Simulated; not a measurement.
Theory: DFT PBE, scalar-relativistic, plane waves, PAW. Settings: cutoff 420 eV, Γ-centred meshes spaced at most about 0.3 Å⁻¹, and about 0.25 Å⁻¹ or finer for metals (2π included), Gaussian smearing. No spin polarisation.

Temperature and zero-point effects are left out.

Two relaxed structures of AlGa2Sb3:

A.

```
Al Ga Sb
1.0
     4.38285    0.00000    0.00000
    -2.19142    3.79566    0.00000
     0.00000    0.00000   21.66410
Al Ga Sb
2 4 6
Cartesian
  0.0000 0.0000 3.6096
  0.0000 0.0000 18.0502
  0.0000 0.0000 10.8363
  2.1914 1.2652 0.0073
  2.1914 1.2652 7.2310
  2.1914 1.2652 14.4443
  0.0000 0.0000 6.3184
  0.0000 0.0000 13.5369
  0.0000 0.0000 20.7588
  2.1914 1.2652 2.7055
  2.1914 1.2652 9.9297
  2.1914 1.2652 17.1450
```

B.

```
Al Ga Sb
1.0
     4.38265    0.00000    0.00000
    -2.19132    3.79549    0.00000
     0.00000    0.00000   21.66547
Al Ga Sb
2 4 6
Cartesian
  2.1913 1.2652 18.0517
  0.0000 2.5303 7.2190
  2.1913 1.2652 3.6131
  2.1913 1.2652 10.8408
  0.0000 2.5303 0.0081
  0.0000 2.5303 14.4458
  2.1913 1.2652 6.3136
  2.1913 1.2652 13.5393
  2.1913 1.2652 20.7604
  0.0000 2.5303 2.7065
  0.0000 2.5303 9.9276
  0.0000 2.5303 17.1463
```

Question: Which placement of the atoms is lower in energy, and by how much?

Answer: They are level within the accuracy (under 1 meV/atom apart). The two share one framework of sites and differ in which element sits where. A has Al and Ga ordered on wurtzite sites, space group P3m1 (No. 156), 30.0 Å³/atom and no gap on its mesh; B has Al and Ga ordered on wurtzite sites, space group P6_3mc (No. 186), 30.0 Å³/atom and no gap. Counting Sb atoms around Al and Ga (those within 1.25 times the shortest such distance or 1.15 times the sum of covalent radii, 1.27 where that leaves under three), A and B both have Al 4, Ga 4. In A, Al on its first site has 4 Sb at 2.69–2.71 Å; around Ga on its first site lie 4 Sb at 2.69–2.70 Å; Sb on its first site has 3 Ga at 2.69 Å and 1 Al at 2.71 Å; 9 more sites not described. In B, around Al lie 4 Sb at 2.69–2.71 Å; Ga on its first site is surrounded by 4 Sb at 2.69–2.70 Å; Sb on its first site is surrounded by 3 Al at 2.69 Å and 1 Ga at 2.70 Å; 3 more sites not described. Both come from invented guesses. Shaken at random and relaxed again, A came back. Shaken at random and relaxed again, B came back. The lowest form computed isn't among them: it has Al and Ga ordered on zinc blende sites, space group P3m1 (No. 156), 30.1 Å³/atom and lies 11 meV/atom below the best shown.

The k mesh leaves some 4 meV/atom of noise in the energy of each metallic cell. Spin–orbit coupling, which can matter for Sb, is left out. The zero gap of P3m1, P6_3mc may come from the functional, which often closes small gaps.
